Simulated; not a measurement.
Single sheet of Sc2C (a trial structure of the M2X type):

```xyz
3
Lattice="3.2837 0.0000 0.0000 -1.6419 2.8438 0.0000 0.0000 0.0000 30.0000" Properties=species:S:1:pos:R:3 pbc="T T F"
Sc    0.0000    1.8959   16.2189
Sc    1.6419    0.9479   13.7811
C     0.0000    0.0000   15.0000
```

These are results of DFT PBE+D3(BJ), scalar-relativistic, plane waves, PAW, not measurements. Plane waves to 420 eV, a k mesh through Γ of 15×15×1 on the computed 6-atom cell and Gaussian smearing (0.10 eV); no spin polarisation. No periodic images along c.

Two copies are stacked at this cell; shifts count in fractions of a and b, turns are about the origin, and heights relax. Binding counts from two free sheets, negative where bound; one atom of each layer keeps its place in the plane.

Q: What binding, spacing and gap does each stacking have?

A:
```csv
stacking,binding (meV/Å²),centre to centre (Å),between outer atoms (Å),gap (mesh and path)
"Upper layer shifted by (0, 0)",-162.2,5.47,2.96,none (metal or semimetal)
"Upper layer shifted by (0.333, 0.667)",-175.0,5.39,2.88,none (metal or semimetal)
"Upper layer shifted by (0.667, 0.333)",-153.8,5.58,3.09,none (metal or semimetal)
"Upper layer shifted by (0.5, 0)",-163.0,5.50,3.00,none (metal or semimetal)
"Upper layer turned by 180 degrees and shifted by (0, 0)",-154.4,5.57,3.09,none (metal or semimetal)
"Upper layer turned by 180 degrees and shifted by (0.333, 0.667)",-168.4,5.43,2.92,none (metal or semimetal)
"Upper layer turned by 180 degrees and shifted by (0.667, 0.333)",-168.4,5.43,2.92,none (metal or semimetal)
"Upper layer turned by 180 degrees and shifted by (0.5, 0)",-164.5,5.48,2.98,none (metal or semimetal)
```

Wall-clock times, where recorded: PBE+D3(BJ) cell relaxation (3 atoms), 16 s; PBE+D3(BJ) relaxation (8 runs, 6 atoms), 79 s to 3.6 min each. They ran on one thread (processor not recorded). The times give a sense of scale, and aren't a controlled comparison. The program was a development build.
